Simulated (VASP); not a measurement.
# Si5Ge3 (Cmm2) in VASP: further runs

The runs below take Si5Ge3 through relaxation of cell and atoms, with PBEsol.

Program: VASP 6.6.1. These are calculated values, not measurements. Logs are shortened: lines on timing, memory, paths and dates and some standing lists are left out, and cuts for length are marked.

## 1. The crystal as given

The structure is orthorhombic, space group Cmm2 (No. 35). The conventional cell has a = 7.797 Å, b = 7.797 Å, c = 5.514 Å, α = 90.00°, β = 90.00°, γ = 90.00°. Ge (site symmetry m) is surrounded by 1 Ge at 2.39 Å and 3 Si at 2.39 Å. Ge (site symmetry mm2) is surrounded by 2 Ge at 2.39 Å and 2 Si at 2.39 Å. Around Si (site symmetry m) lie 1 Ge at 2.39 Å and 3 Si at 2.39 Å. Si (site symmetry mm2) has 2 Ge at 2.39 Å and 2 Si at 2.39 Å as nearest neighbours. Si (site symmetry 2) is surrounded by 2 Ge at 2.39 Å and 2 Si at 2.39 Å.

The cell was built by a generator and needn't be a form met in nature.

## 2. Relaxation of cell and atoms, PBEsol

INCAR

```
SYSTEM = Si5Ge3
PREC = Accurate
ENCUT = 600
EDIFF = 1E-6
ISMEAR = 0
SIGMA = 0.03
LREAL = .FALSE.
LASPH = .TRUE.
NELM = 80
ALGO = Normal
ISIF = 3
LWAVE = .FALSE.
LCHARG = .FALSE.
GGA = PS
IBRION = 2
NSW = 90
EDIFFG = -0.01
KPAR = 4
```

KPOINTS

```
regular mesh
0
G
  6 6 6
  0 0 0
```

POSCAR

```
Si5Ge3
1.0
    5.5136325000      0.0000000000      0.0000000000
    0.0000000000     -5.5136325000      0.0000000000
    0.0000000000      0.0000000000     -5.5136325000
Ge Si
3 5
Direct
    0.7500000000      0.7500000000      0.7500000000
    0.2500000000      0.2500000000      0.7500000000
    0.5000000000      0.0000000000      0.0000000000
    0.2500000000      0.7500000000      0.2500000000
    0.7500000000      0.2500000000      0.2500000000
    0.0000000000      0.5000000000      0.0000000000
    0.0000000000      0.0000000000      0.5000000000
    0.5000000000      0.5000000000      0.5000000000
```

Potentials or basis: VASP PAW PBE potentials, release 64 (Ge_d, Si).

Launch:

```bash
$ cat potpaw_PBE.64/Ge_d/POTCAR potpaw_PBE.64/Si/POTCAR > POTCAR
$ mpirun -np 4 vasp_std > vasp.out
```

OUTCAR:

```text
SYSTEM = Si5Ge3
   PREC = Accurate
   ENCUT = 600
   EDIFF = 1E-6
   ISMEAR = 0
   LREAL = .FALSE.
   LASPH = .TRUE.
   NELM = 80
   ISIF = 3
   GGA = PS
   IBRION = 2
   NSW = 90
   EDIFFG = -0.01

 ion  position               nearest neighbor table
   1  0.750  0.750  0.750-   3 2.39   6 2.39   7 2.39   8 2.39
   2  0.250  0.250  0.750-   3 2.39   6 2.39   7 2.39   8 2.39
   3  0.500  0.000  0.000-   1 2.39   2 2.39   4 2.39   5 2.39
   4  0.250  0.750  0.250-   3 2.39   6 2.39   7 2.39   8 2.39
   5  0.750  0.250  0.250-   3 2.39   6 2.39   7 2.39   8 2.39
   6  0.000  0.500  0.000-   1 2.39   2 2.39   4 2.39   5 2.39
   7  0.000  0.000  0.500-   1 2.39   2 2.39   4 2.39   5 2.39
   8  0.500  0.500  0.500-   1 2.39   2 2.39   4 2.39   5 2.39

  LATTYP: Found a simple cubic cell.
 ALAT       =     5.5136325000

  Lattice vectors:

 A1 = (   5.5136325000,   0.0000000000,   0.0000000000)
 A2 = (   0.0000000000,  -5.5136325000,   0.0000000000)
 A3 = (   0.0000000000,   0.0000000000,  -5.5136325000)

Analysis of symmetry for initial positions (statically):
=====================================================================
 Subroutine PRICEL returns:
 Original cell was already a primitive cell.

 Routine SETGRP: Setting up the symmetry group for a
 simple cubic supercell.

 Subroutine GETGRP returns: Found  4 space group operations
 (whereof  2 operations were pure point group operations)
 out of a pool of 48 trial point group operations.

The static configuration has the point symmetry C_2 .
 The point group associated with its full space group is C_2v.

Analysis of symmetry for dynamics (positions and initial velocities):
=====================================================================
 Subroutine PRICEL returns:
 Original cell was already a primitive cell.

 Routine SETGRP: Setting up the symmetry group for a
 simple cubic supercell.

 Subroutine GETGRP returns: Found  4 space group operations
 (whereof  2 operations were pure point group operations)
 out of a pool of 48 trial point group operations.

The dynamic configuration has the point symmetry C_2 .
 The point group associated with its full space group is C_2v.

 Subroutine INISYM returns: Found  4 space group operations
 (whereof  2 operations are pure point group operations),
 and found     1 'primitive' translations

----------------------------------------------------------------------------------------

                                     Primitive cell

  volume of cell :     167.6152

  direct lattice vectors                    reciprocal lattice vectors
     5.513632500  0.000000000  0.000000000     0.181368635  0.000000000  0.000000000
     0.000000000 -5.513632500  0.000000000     0.000000000 -0.181368635  0.000000000
     0.000000000  0.000000000 -5.513632500     0.000000000  0.000000000 -0.181368635

  length of vectors
     5.513632500  5.513632500  5.513632500     0.181368635  0.181368635  0.181368635

  position of ions in fractional coordinates (direct lattice)
     0.750000000  0.750000000  0.750000000
     0.250000000  0.250000000  0.750000000
     0.500000000  0.000000000  0.000000000
     0.250000000  0.750000000  0.250000000
     0.750000000  0.250000000  0.250000000
     0.000000000  0.500000000  0.000000000
     0.000000000  0.000000000  0.500000000
     0.500000000  0.500000000  0.500000000

  ion indices of the primitive-cell ions
   primitive index   ion index
                 1           1
                 2           2
                 3           3
                 4           4
                 5           5
                 6           6
                 7           7
                 8           8

----------------------------------------------------------------------------------------

 KPOINTS: regular mesh

Automatic generation of k-mesh.
 Grid dimensions read from file:
 generate k-points for:    6    6    6

 Generating k-lattice:

  Cartesian coordinates                     Fractional coordinates (reciprocal lattice)
     0.030228106  0.000000000  0.000000000     0.166666667  0.000000000  0.000000000
     0.000000000 -0.030228106  0.000000000     0.000000000  0.166666667  0.000000000
     0.000000000  0.000000000 -0.030228106     0.000000000  0.000000000  0.166666667

  Length of vectors
     0.030228106  0.030228106  0.030228106

  Shift w.r.t. Gamma in fractional coordinates (k-lattice)
     0.000000000  0.000000000  0.000000000

 Subroutine IBZKPT returns following result:
 ===========================================

 Found     52 irreducible k-points:

 Following reciprocal coordinates:
            Coordinates               Weight
  0.000000  0.000000  0.000000      1.000000
  0.166667  0.000000  0.000000      4.000000
  0.000000  0.000000  0.166667      2.000000
  0.333333  0.000000  0.000000      4.000000
  0.000000  0.000000  0.333333      2.000000
  0.500000  0.000000  0.000000      2.000000
[... 16 lines left out ...]
  0.333333  0.000000  0.500000      4.000000
  0.500000  0.500000  0.000000      1.000000
 [... further k-points ...]
   k-points           NKPTS =     52   k-points in BZ     NKDIM =     52   number of bands    NBANDS=     37
   number of dos      NEDOS =    301   number of ions     NIONS =      8
   total plane-waves  NPLWV = 110592
   dimension x,y,z NGX =    48 NGY =   48 NGZ =   48
   dimension x,y,z NGXF=    96 NGYF=   96 NGZF=   96
   ions per type =               3   5
   NGX,Y,Z   is equivalent  to a cutoff of  14.47, 14.47, 14.47 a.u.
   NGXF,Y,Z  is equivalent  to a cutoff of  28.95, 28.95, 28.95 a.u.
 SYSTEM =  Si5Ge3
   PREC   = accura    normal or accurate (medium, high low for compatibility)
   ISTART =      0    job   : 0-new  1-cont  2-samecut
   ICHARG =      2    charge: 1-file 2-atom 10-const
   ISPIN  =      1    spin polarized calculation?
   LNONCOLLINEAR =      F non collinear calculations
   LSORBIT =      F    spin-orbit coupling
   LASPH  =      T    aspherical Exc in radial PAW
   ENCUT  =  600.0 eV  44.10 Ry    6.64 a.u.  11.01 11.01 11.01*2*pi/ulx,y,z
   NELM   =     80;   NELMIN=  2; NELMDL= -5     # of ELM steps
   EDIFF  = 0.1E-05   stopping-criterion for ELM
   LREAL  =      F    real-space projection
   EDIFFG = -.1E-01   stopping-criterion for IOM
   NSW    =     90    number of steps for IOM
   IBRION =      2    ionic relax: 0-MD 1-quasi-New 2-CG
   NFREE  =      1    steps in history (QN), initial steepest desc. (CG)
   ISIF   =      3    stress and relaxation
   ISYM   =      2    0-nonsym 1-usesym 2-fastsym
   POTIM  = 0.5000    time-step for ionic-motion
   TEBEG  =    0.0;   TEEND  =   0.0 temperature during run
   PSTRESS=    0.0 pullay stress
   NELECT =      62.0000    total number of electrons
   NUPDOWN=      -1.0000    fix difference up-down
   EMIN   =  10.00;   EMAX   =-10.00  energy-range for DOS
   EFERMI =   0.00;   METHOD = LEGACY
   ISMEAR =     0;   SIGMA  =   0.03  broadening in eV -4-tet -1-fermi 0-gaus
   EFERMI_NEDOS =   21; number of points for ismear=-14 and -15
   IALGO  =     38    algorithm
   IMIX   =      4    mixing-type and parameters
     AMIX     =   0.40;   BMIX     =  1.00
     AMIX_MAG =   1.60;   BMIX_MAG =  1.00
  volume/ion in A,a.u.               =      20.95       141.39
  Fermi-wavevector in a.u.,A,eV,Ry     =   1.175171  2.220750 18.789998  1.381026
  Thomas-Fermi vector in A             =   2.311556
   LORBIT       =      0    0 simple, 1 ext, 2 COOP (PROOUT), +10 PAW based schemes
   GGA     = PS    functional components
   LHFCALC =     F    Hartree Fock is set to
   AEXX    =    0.0000 exact exchange contribution
   IVDW    =     0    specifies the selected vdW correction
   LEPSILON=     F    determine dielectric tensor
   LRPA    =     F    only Hartree local field effects (RPA)
 conjugate gradient relaxation of ions
 non-spin polarized calculation
 Gauss-broadening in eV      SIGMA  =   0.03
  energy-cutoff  :      600.00
  volume of cell :      167.62
 maximum number of plane-waves:      5632
 NGX is ok and might be reduce to    48
   NGX = 23   NGY = 23   NGZ = 23

--------------------------------------- Ionic step        1  -------------------------------------------

 number of electron      62.0000044 magnetization

 Free energy of the ion-electron system (eV)
  ---------------------------------------------------
  ext. energy  EPLUGINS =         0.00000000
  ---------------------------------------------------
  free energy    TOTEN  =       -43.41573743 eV

  energy without entropy =      -43.41573743  energy(sigma->0) =      -43.41573743

------------------------ aborting loop because EDIFF is reached ----------------------------------------

  FORCE on cell =-STRESS in cart. coord.  units (eV):
  Direction    XX          YY          ZZ          XY          YZ          ZX
  --------------------------------------------------------------------------------------
  -------------------------------------------------------------------------------------
  Total        0.0939693      0.0939693      0.0807600      0.0751659      0.0000000      0.0000000
  in kB        0.8982210      0.8982210      0.7719577      0.7184851      0.0000000      0.0000000
  external PRESSURE =       0.8561332 kB  Pullay stress =       0.0000000 kB
[... 195 lines left out ...]
  energy  without entropy=      -43.4650233915  energy(sigma->0) =      -43.46502339

--------------------------------------- Ionic step        6  -------------------------------------------

 number of electron      62.0000000 magnetization

 Free energy of the ion-electron system (eV)
  ---------------------------------------------------
  ext. energy  EPLUGINS =         0.00000000
  ---------------------------------------------------
  free energy    TOTEN  =       -43.46503563 eV

  energy without entropy =      -43.46503563  energy(sigma->0) =      -43.46503563

 E-fermi :   5.5877     XC(G=0):  -9.7986

 val. band max:        5.4218857837   @ k =   0.0000   0.0000   0.0000
 cond. band min:       5.7404498856   @ k =   0.0000   0.0000   0.0000
 fundamental gap:      0.3185641019
 Fermi energy:         5.5876635405

 k-point     1 :       0.0000    0.0000    0.0000
  band No.  band energies     occupation
      1     -18.9970      2.00000
      2     -18.9586      2.00000
      3     -18.8903      2.00000
      4     -18.8885      2.00000
      5     -18.8828      2.00000
      6     -18.8322      2.00000
[... 949 lines left out ...]
     36      10.0035      0.00000
     37      10.0043      0.00000

 [... further k-points ...]

------------------------ aborting loop because EDIFF is reached ----------------------------------------

  FORCE on cell =-STRESS in cart. coord.  units (eV):
  Direction    XX          YY          ZZ          XY          YZ          ZX
  --------------------------------------------------------------------------------------
  -------------------------------------------------------------------------------------
  Total       -0.0524689     -0.0524689     -0.0551444      0.0169929      0.0000000      0.0000000
  in kB       -0.5011733     -0.5011733     -0.5267289      0.1623126      0.0000000      0.0000000
  external PRESSURE =      -0.5096919 kB  Pullay stress =       0.0000000 kB
[... 23 lines left out ...]
  FREE ENERGIE OF THE ION-ELECTRON SYSTEM (eV)
  ---------------------------------------------------
  free  energy   TOTEN  =       -43.4650356321 eV

  energy  without entropy=      -43.4650356321  energy(sigma->0) =      -43.46503563

 reached required accuracy - stopping structural energy minimisation
```

Run time: 3.1 min. Hardware: 4 MPI ranks of Intel Xeon 6975P-C (Granite Rapids), shared host; peak memory 0.55 GiB.

Results:

```yaml
Free_energy: -43.4650 eV
Relaxed_volume: 20.97 Å³/atom
Relaxed_cell: a = 5.515 Å, b = 5.515 Å, c = 5.514 Å, α = 90.00°, β = 90.00°, γ = 89.96°
Space_group_after_relaxing_to_0.05_Å: Cmm2 (No. 35)
Energy_gained_by_relaxing: 6.2 meV/atom
Ionic_steps: 6
Pressure_after_relaxing: -0.1 GPa
Largest_force_after_relaxing: 0.010 eV/Å
Band_gap_on_the_k_mesh: 0.32 eV, direct
```

Forces in eV/Å, atoms in the order of the input:
```
Ge   0.001  0.001  0.007
Ge  -0.001 -0.001  0.007
Ge   0.000  0.000 -0.010
Si   0.000  0.000  0.007
Si   0.000  0.000  0.007
Si   0.000  0.000 -0.006
Si   0.000  0.000 -0.006
Si   0.000  0.000 -0.006
```

Step by step:
| step | energy change (eV) | largest force (eV/Å) | pressure (GPa) | volume (Å³) |
| --- | --- | --- | --- | --- |
| 1 | 0.0000 | 0.5178 | 0.09 | 167.62 |
| 2 | -0.0467 | 0.1173 | -0.11 | 167.89 |
| 3 | -0.0490 | 0.0282 | -0.19 | 167.96 |
| 4 | -0.0490 | 0.0336 | 0.13 | 167.33 |
| 5 | -0.0493 | 0.0107 | 0.03 | 167.66 |
| 6 | -0.0493 | 0.0100 | -0.05 | 167.74 |

Final structure:
```yaml
crystal:
  lattice:
    - [5.51529, -0.00178, 0.00000]
    - [0.00178, -5.51529, 0.00000]
    - [0.00000, 0.00000, -5.51427]
  atoms:
    - { symbol: Ge, position: [0.75287, 0.74713, 0.74714] }
    - { symbol: Ge, position: [0.24713, 0.25287, 0.74714] }
    - { symbol: Ge, position: [0.50000, 0.00000, 0.00562] }
    - { symbol: Si, position: [0.24735, 0.74735, 0.25262] }
    - { symbol: Si, position: [0.75265, 0.25265, 0.25262] }
    - { symbol: Si, position: [0.00000, 0.50000, 0.00516] }
    - { symbol: Si, position: [0.00000, 0.00000, 0.49485] }
    - { symbol: Si, position: [0.50000, 0.50000, 0.49485] }
```

Caveat: the PAW data sets were made with another functional, which shifts forces and pressure a little.

(Continued in part 2 of 2.)
